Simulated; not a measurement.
# SrCu2As2 (I4/mmm): equation of state

One table from this session's results is given with a row withheld; the runs are named, their logs left out.

Computed with an electronic-structure code (DFT PBE, scalar-relativistic, plane waves, PAW, unless a step's input says otherwise).

Spin polarisation is switched off on purpose; where the compound carries moments, volume, stiffness and gap are then not the real material's.

### The starting structure

Symmetry: I4/mmm, No. 139, tetragonal system. Conventional cell: a = 4.201 Å, b = 4.201 Å, c = 11.012 Å, α = 90.00°, β = 90.00°, γ = 90.00°. Sr (site symmetry 4/mmm) has 8 As at 3.29 Å and 8 Cu at 3.46 Å as nearest neighbours. Around Cu (site symmetry -4m2) lie 4 As at 2.49 Å. As (site symmetry 4mm) has 4 Cu at 2.49 Å and 1 As at 2.85 Å and 4 Sr at 3.29 Å as nearest neighbours.

Structure file:

```xyz
5
Lattice="-2.1006 2.1006 5.5062 2.1006 -2.1006 5.5062 2.1006 2.1006 -5.5062" Properties=species:S:1:pos:R:3 pbc="T T T"
Sr    0.0000    0.0000    0.0000
Cu    0.0000    2.1006    2.7531
Cu    2.1006    0.0000    2.7531
As    0.0000    0.0000    4.0834
As    0.0000    0.0000    6.9291
```

This cell comes from an earlier session at PBE: 19.438 Å³/atom at 0.00 GPa, on a 14×14×14 mesh.

Volume factors to run: 0.980, 1.020, 0.960, 1.040.

The first run:

Contents of input.yaml:

```yaml
crystal:
  lattice:
    - [-2.0865481739, 2.0865481739, 5.4692575108]
    - [2.0865481739, -2.0865481739, 5.4692575108]
    - [2.0865481739, 2.0865481739, -5.4692575108]
  atoms:
    - { symbol: Sr, position: [0.0, 0.0, 0.0] }
    - { symbol: Cu, position: [0.75, 0.25, 0.5] }
    - { symbol: Cu, position: [0.25, 0.75, 0.5] }
    - { symbol: As, position: [0.3707970428, 0.3707970428, 0.0] }
    - { symbol: As, position: [0.6292029572, 0.6292029572, 0.0] }
basis:
  ecutwfc: 420
  ecutrho_ratio: 4
kpoints:
  mp_grid: { grid: [14, 14, 14] }
hamiltonian:
  xc: pbe
scf:
  occupations: { method: gaussian, width: 0.05 }
output:
  forces: true
  stress: true
  eigenvalues: true
relax:
  f_tol: 0.01
  max_steps: 40
  cell: { stress_tol: 0.1, fix: [volume] }
```

The run is started by

```console
$ dft run input.yaml --threads 1 --pin off --max-ram 2560MiB --backend cpu --events-out ev --progress --plain --runs-dir out
```

Steps of the session up to this table: Scaling the volume by 0.980; Volume × 1.020; At 0.960 of the relaxed volume; Volume × 1.040.

One of the session's tables, all rows but one given; the rest of the session is left out.

It belongs to the step «The fit». 

```
volume (Å³/atom)  energy (meV/atom)  pressure (GPa)
          18.660               6.97            2.98
          19.049               1.68            1.41
          19.438               0.00            0.00
          19.827                  ?               ?
          20.215               5.85           -2.32
```

**Question.** Estimate the row for volume (Å³/atom) = 19.827.

Worked estimate for «energy (meV/atom)». A straight line through the neighbours (19.438, 0.00) and (20.215, 5.85) gives 0.00 + (5.85 − 0.00) × (19.827 − 19.438) / (20.215 − 19.438) = 2.93; a parabola fitted to 3 rows on both sides gives 1.40.

**Answer.** energy (meV/atom): 1.52; pressure (GPa): -1.24. In «energy (meV/atom)» the line misses by +1.41 and the parabola by -0.12.

Run times: 5 of the runs behind this (inputs of 5 atoms) took 4.6 to 6.4 min of wall time each (median 4.8 min), on one thread of Arm Neoverse V1. The hosts were shared, so the times are rough. The program was a development build.
